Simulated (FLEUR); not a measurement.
# 1 ML Ni on Ir(001), 3 substrate layers: parallel and opposed starts

Does 1 ML Ni on Ir(001), 3 substrate layers prefer parallel or opposed moments?

Calculated with FLEUR MaX-R8.1; PBE; all-electron FLAPW film, Dirac cores, scalar-relativistic bands.

### Step 1. The structure

The cell holds 4 atoms: 3 Ir and 1 Ni. Its edges and angles: a = 2.709 Å, b = 2.709 Å, c = 19.726 Å, α = 90.0°, β = 90.0°, γ = 90.0°. Vacuum lies along c.

It is built of layers of Ir (space group 225) and Ni (space group 225).

### Step 2. Order 1, typed as ferro +

The parallel start is the test of whether parallel moments hold.

inpgen writes inp.xml from crystal.txt; cutoffs, mixing, functional, smearing and local orbitals are then set in the file. The k list default-1 (kpts.xml, not shown) is a Γ-centred 12×12×1 mesh; where the ranks do not divide the number of points, some are split in two of half the weight.

inp.xml

```
<?xml version="1.0" encoding="UTF-8" standalone="no"?>
<fleurInput fleurInputVersion="0.39">
   <comment>
      NiIr3
   </comment>
   <calculationSetup>
      <cutoffs Kmax="3.6" Gmax="10.8" GmaxXC="10.8" numbands="0"/>
      <scfLoop itmax="140" minDistance="0.00002" maxIterBroyd="15" imix="Anderson" alpha="0.03" precondParam="0.0" spinf="2.0" sdNocoIR="T"/>
      <coreElectrons ctail="T" frcor="F" kcrel="0" coretail_lmax="0"/>
      <xcFunctional name="pbe" relativisticCorrections="F"/>
      <magnetism jspins="2"/>
      <soc l_soc="F" theta="0.0" phi="0.0" spav="F"/>
      <expertModes spex="0" secvar="F"/>
      <geometryOptimization l_f="F" forcealpha="1.0" forcemix="BFGS" epsdisp="0.00001" epsforce="0.00001"/>
      <ldaU l_linMix="F" mixParam="0.05" spinf="1.0"/>
   </calculationSetup>
   <cell>
      <bzIntegration valenceElectrons="63.0" mode="hist" fermiSmearingEnergy="0.00183747">
         <kPointListSelection listName="default-1"/>
         <xi:include xmlns:xi="http://www.w3.org/2001/XInclude" href="kpts.xml"> </xi:include>
      </bzIntegration>
      <xi:include xmlns:xi="http://www.w3.org/2001/XInclude" href="sym.xml"> </xi:include>
      <filmLattice scale="1.0" dVac="16.02" dTilda="18.52">
         <bravaisMatrixFilm>
            <row-1>    5.1193965729178723     0.0000000000000000</row-1>
            <row-2>    0.0000000000000000     5.1193965729178723</row-2>
         </bravaisMatrixFilm>
         <vacuumEnergyParameters vacuum="1" spinUp="-.25" spinDown="-.25"/>
         <vacuumEnergyParameters vacuum="2" spinUp="-.25" spinDown="-.25"/>
      </filmLattice>
   </cell>
   <atomSpecies>
      <species name="Iridium (Ir)" element="Ir" atomicNumber="77">
         <mtSphere radius="2.33" gridPoints="771" logIncrement="0.017"/>
         <atomicCutoffs lmax="8" lnonsphr="6"/>
         <electronConfig flipSpins="F">
            <coreConfig>(1s1/2) (2s1/2) (2p1/2) (2p3/2) (3s1/2) (3p1/2) (3p3/2) (4s1/2) (3d3/2) (3d5/2) (4p1/2) (4p3/2) (5s1/2) (4d3/2) (4d5/2) (4f5/2) (4f7/2)</coreConfig>
            <valenceConfig>(5p1/2) (5p3/2) (6s1/2) (5d3/2) (5d5/2)</valenceConfig>
            <stateOccupation state="(5d3/2)" spinUp="1.400000" spinDown="1.400000"/>
            <stateOccupation state="(5d5/2)" spinUp="2.100000" spinDown="2.100000"/>
         </electronConfig>
         <energyParameters s="6" p="6" d="5" f="5"/>
         <lo type="SCLO" l="1" n="5" eDeriv="0"/>
      </species>
      <species name="Nickel (Ni1.001" element="Ni" atomicNumber="28">
         <mtSphere radius="2.33" gridPoints="771" logIncrement="0.016"/>
         <atomicCutoffs lmax="8" lnonsphr="6"/>
         <electronConfig flipSpins="F">
            <coreConfig>(1s1/2) (2s1/2) (2p1/2) (2p3/2)</coreConfig>
            <valenceConfig>(3s1/2) (3p1/2) (3p3/2) (4s1/2) (3d3/2) (3d5/2)</valenceConfig>
            <stateOccupation state="(3d3/2)" spinUp="1.6" spinDown="1.6"/>
            <stateOccupation state="(3d5/2)" spinUp="2.9005" spinDown="1.8995"/>
         </electronConfig>
         <energyParameters s="4" p="4" d="3" f="4"/>
         <lo type="SCLO" l="0" n="3" eDeriv="0"/>
         <lo type="SCLO" l="1" n="3" eDeriv="0"/>
      </species>
   </atomSpecies>
   <atomGroups>
      <atomGroup species="Iridium (Ir)">
         <filmPos label="                   1">.0000000000 .0000000000 -5.2803566465</filmPos>
         <force calculate="T" relaxXYZ="TTT"/>
      </atomGroup>
      <atomGroup species="Iridium (Ir)">
         <filmPos label="                   2">1.000/2.000 1.000/2.000 -1.6603777974</filmPos>
         <force calculate="T" relaxXYZ="TTT"/>
      </atomGroup>
      <atomGroup species="Iridium (Ir)">
         <filmPos label="                   3">.0000000000 .0000000000 1.9595637746</filmPos>
         <force calculate="T" relaxXYZ="TTT"/>
      </atomGroup>
      <atomGroup species="Nickel (Ni1.001">
         <filmPos label="                   4">1.000/2.000 1.000/2.000 5.2803566465</filmPos>
         <force calculate="T" relaxXYZ="TTT"/>
      </atomGroup>
   </atomGroups>
   <output dos="F" band="F" slice="F">
      <bandDOS minEnergy="-.5*Htr" maxEnergy="0.5*Htr" sigma="0.015" storeEVData="T"/>
      <plotting iplot="0" polar="F">
         <plot TwoD="T" vec1="  1.0  0.0  0.0" vec2="  0.0  1.0  0.0" vec3="  0.0  0.0  1.0" zero="  0.0  0.0 -0.5" file="plot"/>
      </plotting>
      <moessbauerParams electricFieldGradient="F" isomerShift="F" coreHyperfine="F" valenceHyperfine="F"/>
   </output>
</fleurInput>
```

crystal.txt

```
NiIr3
&input film=T cartesian=F /
2.70906800000  0.00000000000  0.00000000000
0.00000000000  2.70906800000  0.00000000000
0.00000000000  0.00000000000  1.00000000000
1.8897261246
1.0 1.0 1.0

4
77 0.00000000000  0.00000000000  -5.28035664653
77 0.50000000000  0.50000000000  -1.66037779742
77 0.00000000000  0.00000000000  1.95956377459
28 0.50000000000  0.50000000000  5.28035664653 : 1.001

&kpt div1=12 div2=12 div3=1 gamma=T /
```

On the command line:

```sh
OMP_NUM_THREADS=1 inpgen -f crystal.txt > inpgen.log  # inp.xml is then edited as shown
OMP_NUM_THREADS=1 mpirun -n 4 fleur_MPI > fleur.log
```

The program printed:

```text
Welcome to FLEUR        (www.flapw.de)
      MaX-Release 8.1          (www.max-centre.eu)

 ========== k-point set info ==========
 Selected k-point list: default-1
 k-point list type: mesh
 12 x 12 x 1
 Number of k points: 28

 ------------Calculation Setup---------------------------
 Number of MPI-tasks      :            4
 Number of PE/node        :            4
 Number of OMP-threads    :            1
 k-points in parallel     :            4
 pe's per k-point         :            1
 No of k-point loops      :            7
 Eigenvalue solver        :       lapack
 Number of basis functions:          420
 Approximate size of matrices (H+S) per k-point:         0.005 GB
 --------------------------------------------------------
 Iteration:     1   Distance:      13.28890620 me/bohr^3
 Iteration:     2   Distance:      20.39393672 me/bohr^3
 Iteration:     3   Distance:      20.13833386 me/bohr^3
 Iteration:     4   Distance:      23.80254762 me/bohr^3
 Iteration:     5   Distance:      10.40599607 me/bohr^3
 Iteration:     6   Distance:       8.68887078 me/bohr^3
 Iteration:     7   Distance:       7.95191310 me/bohr^3
 Iteration:     8   Distance:       4.95853742 me/bohr^3
 Iteration:     9   Distance:       7.70335480 me/bohr^3
 Iteration:    10   Distance:       4.44282356 me/bohr^3
[... 47 iterations left out ...]
 Iteration:    58   Distance:       0.00023446 me/bohr^3
 Iteration:    59   Distance:       0.00020071 me/bohr^3
 Iteration:    60   Distance:       0.00023241 me/bohr^3
 Iteration:    61   Distance:       0.00021361 me/bohr^3
 Iteration:    62   Distance:       0.00008847 me/bohr^3
 Iteration:    63   Distance:       0.00020691 me/bohr^3
 Iteration:    64   Distance:       0.00004467 me/bohr^3
 Iteration:    65   Distance:       0.00004523 me/bohr^3
 Iteration:    66   Distance:       0.00009446 me/bohr^3
 Iteration:    67   Distance:       0.00001583 me/bohr^3

 ********************************************************************
 Run finished successfully
 Stop message:
   all done
 ********************************************************************

--- out.xml (last complete iteration) ---
<iteration numberForCurrentRun="   67" overallNumber="   67">
         [... left out ...]
         <bandgap value="0.0044264179" units="eV"/>
         <sumValenceSingleParticleEnergies value="-69.1303920786" units="Htr"/>
         <FermiEnergy value="-0.1716022307" units="Htr"/>
         <valenceDensity>
            <mtCharges spin="1">
               <mtCharge atomType="1" total="6.3989206" s="0.1946391" p="3.0872292" d="3.0958472" f="0.0168728"/>
               <mtCharge atomType="2" total="6.4245077" s="0.1984473" p="3.1403807" d="3.0489066" f="0.0300229"/>
               <mtCharge atomType="3" total="6.4576403" s="0.2018614" p="3.1316957" d="3.0939646" f="0.0244005"/>
               <mtCharge atomType="4" total="8.7535845" s="1.2007142" p="3.1451216" d="4.3940713" f="0.0102348"/>
            </mtCharges>
            <mtCharges spin="2">
               <mtCharge atomType="1" total="6.3322035" s="0.1950223" p="3.0863026" d="3.0298750" f="0.0167252"/>
               <mtCharge atomType="2" total="6.3959367" s="0.1991647" p="3.1408828" d="3.0197219" f="0.0295028"/>
               <mtCharge atomType="3" total="6.3455170" s="0.2019287" p="3.1327729" d="2.9805017" f="0.0246086"/>
               <mtCharge atomType="4" total="8.2593329" s="1.1992332" p="3.1434234" d="3.9030414" f="0.0102377"/>
            </mtCharges>
            <spinDependentCharge spin="1" total="31.8504780" interstitial="3.6960247" mtSpheres="28.0346531" vacuum1="0.0433549" vacuum2="0.0764453"/>
            <spinDependentCharge spin="2" total="31.1495223" interstitial="3.6966215" mtSpheres="27.3329901" vacuum1="0.0423926" vacuum2="0.0775182"/>
            <totalCharge value="63.0000003534"/>
         </valenceDensity>
         [... left out ...]
         <allElectronCharges>
            <spinDependentCharge spin="1" total="129.8504780" interstitial="3.7020325" mtSpheres="126.0286359" vacuum1="0.0433549" vacuum2="0.0764547"/>
            <spinDependentCharge spin="2" total="129.1495223" interstitial="3.7026249" mtSpheres="125.3269773" vacuum1="0.0423926" vacuum2="0.0775276"/>
            <totalCharge value="259.0000002834"/>
         </allElectronCharges>
         <magneticMomentsInMTSpheres units="muBohr">
            <globalMagMoment atomType="1" vec="0.00000   0.00000   0.06672"/>
            <localMagMoment atomType="1" vec="0.00000   0.00000   0.06672"/>
            <globalMagMoment atomType="2" vec="0.00000   0.00000   0.02857"/>
            <localMagMoment atomType="2" vec="0.00000   0.00000   0.02857"/>
            <globalMagMoment atomType="3" vec="0.00000   0.00000   0.11212"/>
            <localMagMoment atomType="3" vec="0.00000   0.00000   0.11212"/>
            <globalMagMoment atomType="4" vec="0.00000   0.00000   0.49425"/>
            <localMagMoment atomType="4" vec="0.00000   0.00000   0.49425"/>
         </magneticMomentsInMTSpheres>
         <moessbauerParams unitsHFF="kG" unitsIS="e/bohr^3" unitsEFG="Htr/bohr^2">
         </moessbauerParams>
         <totalEnergy value="   -55095.1665817083" units="Htr">
            <sumOfEigenvalues value="   -33899.0052342286">
               <coreElectrons value="-33829.8748421500"/>
               <valenceElectrons value="-69.1303920786"/>
            </sumOfEigenvalues>
            <densityCoulombPotentialIntegral value="-95056.2037815970"/>
            <densityEffectivePotentialIntegral value="-96509.5801634264"/>
            <chargeDenXCDenIntegral value="-1111.0894201162"/>
            <FockExchangeEnergyValence value="0.0000000000"/>
            <FockExchangeEnergyCore value="0.0000000000"/>
            <atomTypeDependentContributions atomType="1">
               <electronNucleiInteractionDifferentMTs value="22385.7183022815"/>
               <MadelungTerm value="-27.7624134091"/>
            </atomTypeDependentContributions>
            <atomTypeDependentContributions atomType="2">
               <electronNucleiInteractionDifferentMTs value="22387.1600155316"/>
               <MadelungTerm value="-25.0971355370"/>
            </atomTypeDependentContributions>
            <atomTypeDependentContributions atomType="3">
               <electronNucleiInteractionDifferentMTs value="22386.8489247732"/>
               <MadelungTerm value="-25.8053574734"/>
            </atomTypeDependentContributions>
            <atomTypeDependentContributions atomType="4">
               <electronNucleiInteractionDifferentMTs value="1824.3873980404"/>
               <MadelungTerm value="-3.7706529453"/>
            </atomTypeDependentContributions>
            <tkbTimesEntropy value="0.0020392777"/>
            <freeEnergy value="-55095.1686209860"/>
            <extrapolationTo0K value="-55095.1676013472"/>
         </totalEnergy>
         <densityConvergence units="me/bohr^3">
            <chargeDensity spin="1" distance="0.0000093189"/>
            <chargeDensity spin="2" distance="0.0000107019"/>
            <overallChargeDensity distance="0.0000158328"/>
            <spinDensity distance="0.0000123316"/>
         </densityConvergence>
      </iteration>
```

Run time: 3.1 min. Hardware: 4 MPI ranks of Arm Neoverse V1, shared host; peak memory 0.35 GiB.

Spin moment in the muffin-tin sphere by atom:

| atom | spin moment in the muffin-tin sphere (μB) |
| --- | --- |
| Ir1 | 0.067 |
| Ir2 | 0.029 |
| Ir3 | 0.112 |
| Ni4 | 0.494 |

Read from the output:

| Quantity | Value |
| --- | --- |
| free energy | -1499215.9136 eV |
| program's band gap on this mesh (in a metal only a level spacing) | 0.004426 eV |
| magnetization | 0.701 μB |
| final state | ferromagnetic |

After 67 cycles the largest moment stands at 0.494 μB.

[end of part 1 of 3]

[Logs and program files are shortened in this print: banners, set-up blocks, solver, clock and traceback lines can be left out without a mark of their own.]

[Logs are printed without paths, hosts, clocks, repeated set-up lines and the standing remarks that a program may print on its own settings, such as how far it seeks lower states.]

[Hosts, paths, dates, database ids (printed as entryN), source tags and the programs' standing remarks are cut or masked in the printed files.]

[Where a cell is said to come from a database of computed structures, the database is the Materials Project.]
